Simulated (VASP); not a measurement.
# Al2GaN3 (I-4m2) in VASP: a series of runs

The runs below take Al2GaN3 through relaxation of cell and atoms, with PBE.

All numbers are computed with VASP 6.6.1; they aren't measurements. Logs are shortened: lines on timing, memory, paths and dates and some standing lists are left out, and cuts for length are marked.

## 1. The structure

The structure is tetragonal, space group I-4m2 (No. 119). The conventional cell has a = 3.193 Å, b = 3.193 Å, c = 13.558 Å, α = 90.00°, β = 90.00°, γ = 90.00°. Around Al (site symmetry 2mm) lie 4 N at 1.96 Å. Ga (site symmetry -4m2) has 4 N at 1.96 Å as nearest neighbours. N (site symmetry -4m2) has 4 Al at 1.96 Å as nearest neighbours. N (site symmetry 2mm) is surrounded by 2 Ga at 1.96 Å and 2 Al at 1.96 Å.

The cell was built by a generator and needn't be a form met in nature.

## 2. Relaxation of cell and atoms, PBE

The input, INCAR:

```
SYSTEM = Al2GaN3
PREC = Normal
ENCUT = 520
EDIFF = 1E-4
ISMEAR = 0
SIGMA = 0.15
LREAL = .False.
LASPH = .True.
NELM = 60
ALGO = Fast
ISIF = 3
LWAVE = .False.
LCHARG = .False.
GGA = PE
IBRION = 2
NSW = 24
EDIFFG = -0.08
KPAR = 2
```

The input, KPOINTS:

```
regular mesh
0
Gamma
  6 6 6
  0 0 0
```

The input, POSCAR:

```
Al2GaN3
1.0
   -1.5965690200      1.5965690200      6.7790422700
    1.5965690200     -1.5965690200      6.7790422700
    1.5965690200      1.5965690200     -6.7790422700
Al Ga N
2 1 3
Direct
    0.6666700000      0.6666700000      0.0000000000
    0.3333300000      0.3333300000      0.0000000000
    0.0000000000      0.0000000000      0.0000000000
    0.7500000000      0.2500000000      0.5000000000
    0.0833300000      0.5833300000      0.5000000000
    0.4166700000      0.9166700000      0.5000000000
```

Potentials or basis: VASP PAW PBE potentials, release 64 (Al, Ga_d, N).

Run with:

```console
> cat potpaw_PBE.64/Al/POTCAR potpaw_PBE.64/Ga_d/POTCAR potpaw_PBE.64/N/POTCAR > POTCAR
> mpirun -np 2 vasp_std > vasp.out
```

OUTCAR:

```text
SYSTEM = Al2GaN3
   PREC = Normal
   ENCUT = 520
   EDIFF = 1E-4
   ISMEAR = 0
   LREAL = .False.
   LASPH = .True.
   NELM = 60
   ISIF = 3
   GGA = PE
   IBRION = 2
   NSW = 24
   EDIFFG = -0.08

 ion  position               nearest neighbor table
   1  0.667  0.667  0.000-   4 1.96   4 1.96   5 1.96   5 1.96   2 3.19   2 3.19   2 3.19   2 3.19

   2  0.333  0.333  0.000-   4 1.96   4 1.96   6 1.96   6 1.96   1 3.19   1 3.19   1 3.19   1 3.19

   3  0.000  0.000  0.000-   5 1.96   6 1.96   5 1.96   6 1.96
   4  0.750  0.250  0.500-   2 1.96   1 1.96   2 1.96   1 1.96
   5  0.083  0.583  0.500-   3 1.96   3 1.96   1 1.96   1 1.96
   6  0.417  0.917  0.500-   3 1.96   3 1.96   2 1.96   2 1.96

  LATTYP: Found a body centered tetragonal cell.
 ALAT       =     3.1931380400
 C/A-ratio  =     4.2460063956

  Lattice vectors:

 A1 = (  -1.5965690200,   1.5965690200,   6.7790422700)
 A2 = (   1.5965690200,  -1.5965690200,   6.7790422700)
 A3 = (   1.5965690200,   1.5965690200,  -6.7790422700)

Analysis of symmetry for initial positions (statically):
=====================================================================
 Subroutine PRICEL returns:
 Original cell was already a primitive cell.

 Routine SETGRP: Setting up the symmetry group for a
 body centered tetragonal supercell.

 Subroutine GETGRP returns: Found  8 space group operations
 (whereof  8 operations were pure point group operations)
 out of a pool of 16 trial point group operations.

The static configuration has the point symmetry D_2d.

Analysis of symmetry for dynamics (positions and initial velocities):
=====================================================================
 Subroutine PRICEL returns:
 Original cell was already a primitive cell.

 Routine SETGRP: Setting up the symmetry group for a
 body centered tetragonal supercell.

 Subroutine GETGRP returns: Found  8 space group operations
 (whereof  8 operations were pure point group operations)
 out of a pool of 16 trial point group operations.

The dynamic configuration has the point symmetry D_2d.

 Subroutine INISYM returns: Found  8 space group operations
 (whereof  8 operations are pure point group operations),
 and found     1 'primitive' translations

----------------------------------------------------------------------------------------

                                     Primitive cell

  volume of cell :      69.1200

  direct lattice vectors                    reciprocal lattice vectors
    -1.596569020  1.596569020  6.779042270     0.000000000  0.313171553  0.073756731
     1.596569020 -1.596569020  6.779042270     0.313171553  0.000000000  0.073756731
     1.596569020  1.596569020 -6.779042270     0.313171553  0.313171553  0.000000000

  length of vectors
     7.145171752  7.145171752  7.145171752     0.321739766  0.321739766  0.442891458

  position of ions in fractional coordinates (direct lattice)
     0.666670000  0.666670000  0.000000000
     0.333330000  0.333330000  0.000000000
     0.000000000  0.000000000  0.000000000
     0.750000000  0.250000000  0.500000000
     0.083330000  0.583330000  0.500000000
     0.416670000  0.916670000  0.500000000

  ion indices of the primitive-cell ions
   primitive index   ion index
                 1           1
                 2           2
                 3           3
                 4           4
                 5           5
                 6           6

----------------------------------------------------------------------------------------

 KPOINTS: regular mesh

Automatic generation of k-mesh.
 Grid dimensions read from file:
 generate k-points for:    6    6    6

 Generating k-lattice:

  Cartesian coordinates                     Fractional coordinates (reciprocal lattice)
     0.000000000  0.052195259  0.012292789     0.166666667 -0.000000000  0.000000000
     0.052195259  0.000000000  0.012292789    -0.000000000  0.166666667  0.000000000
     0.052195259  0.052195259  0.000000000     0.000000000  0.000000000  0.166666667

  Length of vectors
     0.053623294  0.053623294  0.073815243

  Shift w.r.t. Gamma in fractional coordinates (k-lattice)
     0.000000000  0.000000000  0.000000000

 Subroutine IBZKPT returns following result:
 ===========================================

 Found     30 irreducible k-points:

 Following reciprocal coordinates:
            Coordinates               Weight
  0.000000  0.000000  0.000000      1.000000
  0.166667  0.000000 -0.000000      8.000000
  0.333333  0.000000  0.000000      8.000000
  0.500000  0.000000  0.000000      4.000000
  0.166667  0.166667 -0.000000      8.000000
  0.333333  0.166667  0.000000     16.000000
[... 16 lines left out ...]
 -0.333333 -0.333333  0.166667      8.000000
 -0.166667 -0.333333  0.166667      8.000000
 [... further k-points ...]
   k-points           NKPTS =     30   k-points in BZ     NKDIM =     30   number of bands    NBANDS=     21
   number of dos      NEDOS =    301   number of ions     NIONS =      6
   total plane-waves  NPLWV =  64000
   dimension x,y,z NGX =    40 NGY =   40 NGZ =   40
   dimension x,y,z NGXF=    80 NGYF=   80 NGZF=   80
   ions per type =               2   1   3
   NGX,Y,Z   is equivalent  to a cutoff of   9.31,  9.31,  9.31 a.u.
   NGXF,Y,Z  is equivalent  to a cutoff of  18.61, 18.61, 18.61 a.u.
 SYSTEM =  Al2GaN3
   PREC   = normal    normal or accurate (medium, high low for compatibility)
   ISTART =      0    job   : 0-new  1-cont  2-samecut
   ICHARG =      2    charge: 1-file 2-atom 10-const
   ISPIN  =      1    spin polarized calculation?
   LNONCOLLINEAR =      F non collinear calculations
   LSORBIT =      F    spin-orbit coupling
   LASPH  =      T    aspherical Exc in radial PAW
   ENCUT  =  520.0 eV  38.22 Ry    6.18 a.u.  13.29 13.29 13.29*2*pi/ulx,y,z
   NELM   =     60;   NELMIN=  2; NELMDL= -5     # of ELM steps
   EDIFF  = 0.1E-03   stopping-criterion for ELM
   LREAL  =      F    real-space projection
   EDIFFG = -.8E-01   stopping-criterion for IOM
   NSW    =     24    number of steps for IOM
   IBRION =      2    ionic relax: 0-MD 1-quasi-New 2-CG
   NFREE  =      1    steps in history (QN), initial steepest desc. (CG)
   ISIF   =      3    stress and relaxation
   ISYM   =      2    0-nonsym 1-usesym 2-fastsym
   POTIM  = 0.5000    time-step for ionic-motion
   TEBEG  =    0.0;   TEEND  =   0.0 temperature during run
   PSTRESS=    0.0 pullay stress
   NELECT =      34.0000    total number of electrons
   NUPDOWN=      -1.0000    fix difference up-down
   EMIN   =  10.00;   EMAX   =-10.00  energy-range for DOS
   EFERMI =   0.00;   METHOD = LEGACY
   ISMEAR =     0;   SIGMA  =   0.15  broadening in eV -4-tet -1-fermi 0-gaus
   EFERMI_NEDOS =   21; number of points for ismear=-14 and -15
   IALGO  =     68    algorithm
   IMIX   =      4    mixing-type and parameters
     AMIX     =   0.40;   BMIX     =  1.00
     AMIX_MAG =   1.60;   BMIX_MAG =  1.00
  volume/ion in A,a.u.               =      11.52        77.74
  Fermi-wavevector in a.u.,A,eV,Ry     =   1.292310  2.442111 22.722601  1.670064
  Thomas-Fermi vector in A             =   2.424025
   LORBIT       =      0    0 simple, 1 ext, 2 COOP (PROOUT), +10 PAW based schemes
   GGA     = PE    functional components
   LHFCALC =     F    Hartree Fock is set to
   AEXX    =    0.0000 exact exchange contribution
   IVDW    =     0    specifies the selected vdW correction
   LEPSILON=     F    determine dielectric tensor
   LRPA    =     F    only Hartree local field effects (RPA)
 conjugate gradient relaxation of ions
 non-spin polarized calculation
 RMM-DIIS sequential band-by-band and
 Gauss-broadening in eV      SIGMA  =   0.15
  energy-cutoff  :      520.00
  volume of cell :       69.12
 maximum number of plane-waves:      1892
   NGX = 27   NGY = 27   NGZ = 27

--------------------------------------- Ionic step        1  -------------------------------------------

 number of electron      34.0000022 magnetization

 Free energy of the ion-electron system (eV)
  ---------------------------------------------------
  ext. energy  EPLUGINS =         0.00000000
  ---------------------------------------------------
  free energy    TOTEN  =       -41.68001638 eV

  energy without entropy =      -41.68001638  energy(sigma->0) =      -41.68001638

------------------------ aborting loop because EDIFF is reached ----------------------------------------

  FORCE on cell =-STRESS in cart. coord.  units (eV):
  Direction    XX          YY          ZZ          XY          YZ          ZX
  --------------------------------------------------------------------------------------
  -------------------------------------------------------------------------------------
  Total       -3.1112087     -3.1112087     -3.2660791      0.0000000     -0.0000000      0.0000000
  in kB      -72.1167246    -72.1167246    -75.7065665      0.0000000     -0.0000000      0.0000000
  external PRESSURE =     -73.3133386 kB  Pullay stress =       0.0000000 kB
[... 145 lines left out ...]
  energy  without entropy=      -41.8295760764  energy(sigma->0) =      -41.82957608

--------------------------------------- Ionic step        5  -------------------------------------------

 number of electron      34.0000016 magnetization

 Free energy of the ion-electron system (eV)
  ---------------------------------------------------
  ext. energy  EPLUGINS =         0.00000000
  ---------------------------------------------------
  free energy    TOTEN  =       -41.83070971 eV

  energy without entropy =      -41.83070971  energy(sigma->0) =      -41.83070971

 E-fermi :   6.2199     XC(G=0): -11.0851

 val. band max:        5.5365941186   @ k =   0.0000   0.0000   0.0000
 cond. band min:       8.5593121698   @ k =   0.0000   0.0000   0.0000
 fundamental gap:      3.0227180513
 Fermi energy:         6.2198830661

 k-point     1 :       0.0000    0.0000    0.0000
  band No.  band energies     occupation
      1      -9.6628      2.00000
      2      -8.6716      2.00000
      3      -7.8511      2.00000
      4      -7.3615      2.00000
      5      -7.3615      2.00000
      6      -7.2765      2.00000
[... 550 lines left out ...]
      5      -7.3097      2.00000
      6      -7.2708      2.00000
[... 13 lines left out ...]
     20      11.5583      0.00000
     21      13.8646      0.00000

 [... further k-points ...]

------------------------ aborting loop because EDIFF is reached ----------------------------------------

  FORCE on cell =-STRESS in cart. coord.  units (eV):
  Direction    XX          YY          ZZ          XY          YZ          ZX
  --------------------------------------------------------------------------------------
  -------------------------------------------------------------------------------------
  Total       -0.0655713     -0.0655713     -0.2195633      0.0000000     -0.0000000      0.0000000
  in kB       -1.5891317     -1.5891317     -5.3211538      0.0000000     -0.0000000      0.0000000
  external PRESSURE =      -2.8331391 kB  Pullay stress =       0.0000000 kB
[... 21 lines left out ...]
  FREE ENERGIE OF THE ION-ELECTRON SYSTEM (eV)
  ---------------------------------------------------
  free  energy   TOTEN  =       -41.8307097110 eV

  energy  without entropy=      -41.8307097110  energy(sigma->0) =      -41.83070971

 reached required accuracy - stopping structural energy minimisation
```

Run time: 2.7 min. Hardware: 2 MPI ranks of Intel Xeon Platinum 8259CL at 2.50GHz (Skylake/Cascade Lake), shared host; peak memory 0.27 GiB.

Results:

- Free energy: -41.8307 eV
- Relaxed volume: 11.02 Å³/atom
- Relaxed cell: a = 7.032 Å, b = 7.032 Å, c = 7.032 Å, α = 154.13°, β = 154.13°, γ = 36.91°
- Space group after relaxing (to 0.05 Å): I-4m2 (No. 119)
- Energy gained by relaxing: 25.1 meV/atom
- Ionic steps: 5
- Pressure after relaxing: -0.3 GPa
- Largest force after relaxing: 0.045 eV/Å
- Band gap on the k mesh: 3.02 eV, direct

Forces in eV/Å, atoms in the order of the input:
```
Al   0.000  0.000  0.016
Al   0.000  0.000 -0.016
Ga   0.000  0.000  0.000
N    0.000  0.000  0.000
N    0.000  0.000 -0.045
N    0.000  0.000  0.045
```

Stress tensor (GPa, compression positive):
```
-0.16  0.00  0.00
 0.00 -0.16  0.00
 0.00  0.00 -0.53
```

The path:
| step | energy change (eV) | largest force (eV/Å) | pressure (GPa) | volume (Å³) |
| --- | --- | --- | --- | --- |
| 1 | 0.0000 | 1.1693 | -7.33 | 69.12 |
| 2 | -0.0915 | 0.7247 | 6.36 | 63.98 |
| 3 | -0.1273 | 0.4412 | 1.37 | 65.69 |
| 4 | -0.1496 | 0.1248 | 0.48 | 66.00 |
| 5 | -0.1507 | 0.0451 | -0.28 | 66.11 |

Final structure:
```cif
data_structure
_symmetry_space_group_name_H-M 'P 1'
_symmetry_Int_Tables_number 1
_cell_length_a 7.0318
_cell_length_b 7.0318
_cell_length_c 7.0318
_cell_angle_alpha 154.129
_cell_angle_beta 154.129
_cell_angle_gamma 36.913
_cell_volume 66.11
loop_
_atom_site_label
_atom_site_type_symbol
_atom_site_fract_x
_atom_site_fract_y
_atom_site_fract_z
_atom_site_occupancy
Al1 Al 0.66863 0.66863 0.00000 1
Al2 Al 0.33137 0.33137 0.00000 1
Ga1 Ga 0.00000 0.00000 0.00000 1
N1 N 0.75000 0.25000 0.50000 1
N2 N 0.08836 0.58836 0.50000 1
N3 N 0.41164 0.91164 0.50000 1
```

Caveat: the k mesh is coarse (spacing up to 0.46 Å⁻¹), so the values aren't converged; the relaxation stopped at a loose force limit of 0.08 eV/Å, so its end isn't a converged minimum.

## 3. Relaxation of cell and atoms, PBE

This run uses another cell than the first one, of 12.60 Å³/atom, 1.094 times its volume.

INCAR is that of step 2.

The input, KPOINTS:

```
regular mesh
0
Gamma
  4 4 4
  0 0 0
```

The input, POSCAR:

```
Al2GaN3
1.0
    2.2374442500     -4.8103794300      0.0000000000
    2.2374442500      4.8103794300      0.0000000000
    0.0000000000      0.0000000000      3.5115765200
Al Ga N
2 1 3
Direct
    0.3405000000      0.6595000000      0.5000000000
    0.6595000000      0.3405000000      0.5000000000
    0.0000000000      0.0000000000      0.0000000000
    0.5000000000      0.5000000000      0.0000000000
    0.1431000100      0.8568999900      0.5000000000
    0.8568999900      0.1431000100      0.5000000000
```

Potentials or basis: VASP PAW PBE potentials, release 64 (Al, Ga_d, N).

Run with:

```console
> cat potpaw_PBE.64/Al/POTCAR potpaw_PBE.64/Ga_d/POTCAR potpaw_PBE.64/N/POTCAR > POTCAR
> mpirun -np 2 vasp_std > vasp.out
```

It took 84 s on 2 MPI ranks of Intel Xeon Platinum 8259CL at 2.50GHz (Skylake/Cascade Lake), shared host; peak memory 0.17 GiB.

The run converged. Its results:

```
Free energy                            : -39.2944 eV
Relaxed volume                         : 9.92 Å³/atom
Relaxed cell                           : a = 5.061 Å, b = 5.061 Å, c = 3.127 Å, α = 90.00°, β = 90.00°, γ = 131.98°
Space group after relaxing (to 0.05 Å) : Cmmm (No. 65)
Energy gained by relaxing              : 333.8 meV/atom
Ionic steps                            : 10
Pressure after relaxing                : -0.5 GPa
Largest force after relaxing           : 0.072 eV/Å
Band gap on the k mesh                 : 1.26 eV, indirect (least direct gap 2.04 eV)
```

Forces on the atoms (eV/Å):
```
Al   0.000 -0.038  0.000
Al   0.000  0.038  0.000
Ga   0.000  0.000  0.000
N    0.000  0.000  0.000
N    0.000  0.072  0.000
N    0.000 -0.072  0.000
```

Stress tensor (GPa, compression positive):
```
 0.02  0.00  0.00
 0.00 -0.45  0.00
 0.00  0.00 -0.92
```

The path:
```
step  energy change (eV)  largest force (eV/Å)  pressure (GPa)  volume (Å³)
   1              0.0000                1.4960          -26.08        75.59
   2             -1.5785                1.7066           20.98        55.28
   3             -1.7958                1.8130            3.60        59.48
   4             -1.8898                1.3694            3.42        58.51
   5             -1.9700                0.7222            2.63        58.93
   6             -1.9985                0.1289           -2.16        60.07
   7             -2.0007                0.0914           -0.63        59.82
   8             -2.0007                0.0876           -1.03        59.84
   9             -2.0030                0.1020            0.51        59.46
  10             -2.0030                0.0717           -0.45        59.55
```

Final structure:
```xyz
6
Lattice="2.0594 -4.6227 0.0000 2.0594 4.6227 0.0000 0.0000 0.0000 3.1274" Properties=species:S:1:pos:R:3 pbc="T T T"
Al    2.0594    1.3685    1.5637
Al    2.0594   -1.3685    1.5637
Ga    0.0000    0.0000    0.0000
N     2.0594    0.0000    0.0000
N     2.0594    3.2347    1.5637
N     2.0594   -3.2347    1.5637
```

Levels at points of the mesh, in eV from the valence-band top:
```csv
k point,band 14,band 15,band 16,band 17,band 18,band 19,band 20,band 21
"(0.00, 0.00, 0.00)",-1.21,-1.09,-0.76,0.00,2.04,3.16,6.36,6.66
"(0.50, 0.00, 0.00)",-1.86,-1.82,-1.00,-0.51,3.73,4.90,5.50,6.93
"(0.50, 0.50, 0.00)",-2.74,-2.29,-1.15,-0.67,1.87,4.69,5.00,5.42
"(0.00, 0.00, 0.50)",-4.37,-2.71,-2.36,-1.72,1.26,5.27,5.59,7.26
"(0.50, 0.00, 0.50)",-3.16,-2.77,-1.05,-0.73,3.15,4.68,6.92,7.28
"(0.50, 0.50, 0.50)",-2.74,-2.51,-2.11,-1.86,4.69,4.84,5.37,6.15
```

Caveat: the k mesh is coarse (spacing up to 0.45 Å⁻¹), so the values aren't converged; the volume moved by over 15 % at a fixed basis, so the end points are rough; the relaxation stopped at a loose force limit of 0.08 eV/Å, so its end isn't a converged minimum. A k mesh can miss the band edges.
